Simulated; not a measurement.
**Bands of Co**

```yaml
crystal:
  lattice:
    - [2.34125, 0.00000, 0.00000]
    - [0.00000, 2.34125, 0.00000]
    - [0.00000, 0.00000, 2.34125]
  atoms:
    - { symbol: Co, position: [0.00000, 0.00000, 0.00000] }
```

The cell was built from the sc type and relaxed in the same program, and has space group Pm-3m; it needn't be a known or the stable phase.

Other magnetic orders may lie lower; this is the state that the run reached.

Method: DFT, r2SCAN, all-electron LAPW, scalar-relativistic.

The runs use a Γ-centred 18×18×18 k mesh, Fermi–Dirac smearing of 0.05 eV, basis error target 0.25 meV/atom, spin-polarised from start moments Co 2 μB, ending with a cell moment of 2.05 μB.

Points in fractions of the reciprocal vectors of this cell: Γ (0, 0, 0), X (0, 0.5, 0), M (0.5, 0.5, 0), R (0.5, 0.5, 0.5). The path joins them by straight lines in the order Γ–X–M–Γ–R–X–R–M; legs that retrace an earlier one aren't tabulated. Energies are in eV from the Fermi level.

Is there a gap?

none: bands cross the Fermi level, a metal.

List the levels between -14 and 8 eV at the symmetry points.


Γ spin-up: -9.01, -5.26 (×2), -2.42 (×3)
Γ spin-down: -9.21, -3.75 (×2), 1.50 (×3)
X spin-up: -5.26, -4.81, -3.49 (×2), -2.33, -1.89, 2.85
X spin-down: -4.35, -3.18, -2.20, 0.16 (×2), 1.61, 4.32
M spin-up: -6.24, -4.36, -3.28 (×2), -0.94, 4.55 (×2)
M spin-down: -3.88, -2.79, 0.44 (×2), 1.19, 4.64 (×2)
R spin-up: -5.37 (×3), -0.88 (×2)
R spin-down: -2.48 (×3), 1.26 (×2)

The run behind this took 78 s (wall time) on one thread (processor not recorded). The program was a development build.
